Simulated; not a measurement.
# KBrF$_{4}$: reading a single point

```yaml
crystal:
  lattice:
    - [0.00533, 6.12390, 0.00519]
    - [6.11193, 0.00533, 0.00467]
    - [3.05440, 3.05991, -5.53889]
  atoms:
    - { symbol: Br, position: [0.52510, 0.98580, 0.00558] }
    - { symbol: Br, position: [0.99975, 0.51168, 0.99604] }
    - { symbol: K, position: [0.79522, 0.76490, 0.49004] }
    - { symbol: K, position: [0.24143, 0.26177, 0.51232] }
    - { symbol: F, position: [0.52965, 0.00739, 0.23152] }
    - { symbol: F, position: [0.02387, 0.20153, 0.27123] }
    - { symbol: F, position: [0.23538, 0.72138, 0.26525] }
    - { symbol: F, position: [0.71144, 0.55885, 0.26774] }
    - { symbol: F, position: [0.94802, 0.76984, 0.77524] }
    - { symbol: F, position: [0.45214, 0.95765, 0.78975] }
    - { symbol: F, position: [0.28937, 0.45580, 0.72621] }
    - { symbol: F, position: [0.75143, 0.25031, 0.75124] }
```

Single point with r2SCAN, no spin polarisation. Cutoff 500 eV, PAW datasets, 4×4×3 (shifted by 0.5, 0.5, 0.5 steps) k mesh, fermi-dirac filling (width 0.1 eV).

Q: Is it stable against the elements?

A: -1.55 eV an atom against the elements' usual phases (free molecules for gases, crystals otherwise, with no correction for O₂ or N₂), so it is bound against them; other compounds may still compete. Relaxing would lower it.

Q: Metal or insulator? Give the gap.

A: The gap on the k mesh is 0.80 eV; the mesh may miss the band edges, so the true gap of this level can be smaller.

Q: How is the charge shared?

A: Bader charges in e: K +0.91, Br +1.39 to +1.75, F -0.68 to -0.56. In the mean Br gives up most and F takes most.

Q: Which orbitals make up the band edges?

A: Within 0.7 eV of the edges, the states project mainly on Br p (53 %) and F p (42 %) below the gap and on Br p (53 %) and F p (44 %) above it.

Q: Which atom feels the largest force, and which way?

A: The largest is on F5: 6.96 eV/Å, components (3.43, 4.02, -4.53). It makes 170° with the line to a nearest neighbour, Br1 at 1.66 Å, pointing away from it.

Origin: a known structure type with other elements, at an estimated volume, so it need not be a known compound. Caveats: an odd or shifted mesh can miss the band edges, so this level's true gap may be smaller; atoms or cell far from equilibrium.

The run behind this (12 atoms in its input) took 2.1 min of wall time on one thread (processor not recorded). The program was a development build.
